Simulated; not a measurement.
## Run on MnGa

System: MnGa, 2 atoms in the cell.

Input (lattice in Å, positions in fractions of it)
```yaml
crystal:
  lattice:
    - [2.75, 0, 0]
    - [0, 2.75, 0]
    - [0, 0, 3.64]
  atoms:
    - { symbol: Mn, position: [0, 0, 0], spin: 3, spin_axis: [1, 0, 0] }
    - { symbol: Ga, position: [0.5, 0.5, 0.5] }
kpoints:
  mp_grid: { grid: [8, 8, 6] }
hamiltonian:
  xc: pbe
  pseudopotentials:
    kind: paw_fr
    paw:
      Ga: "pseudopotentials/pbe/paw/dft_paw_generated_soft_1/Ga.paw"
      Mn: "pseudopotentials/pbe/paw/dft_paw_generated_soft_1/Mn.paw"
scf:
  occupations: { method: fermi_dirac, width: 0.1 }
  convergence: { dr2_threshold: "1e-9 eV" }
  max_iter: 300
output:
  forces: true
  stress: true
magnetization:
  noncollinear: true
  spin_orbit: true
```

Computed with PBE with spin–orbit coupling, plane waves, PAW datasets (generated soft set 1) in a development build.

Output, in brief

```
Plane-wave cutoff used : 420 eV
Pressure               : -2.94 GPa
Smearing term TS       : 16.5 meV/atom
Net spin moment        : 2.57 μB
Valence electrons      : 28
Irreducible k-points   : 100
Command                : dft run input.yaml --threads 1
Hardware               : 1 core of an Intel Xeon Platinum 8488C, shared host
Wall time              : about 67 s
```

Stress tensor in GPa, compression positive:
```
-3.85  0.00  0.00
 0.00 -3.85  0.00
 0.00  0.00 -1.14
```

The stress includes the program's correction for the finite plane-wave basis.

The k-mesh is modest, so these values aren't fully converged in k. One magnetic order was tried; another may lie lower.
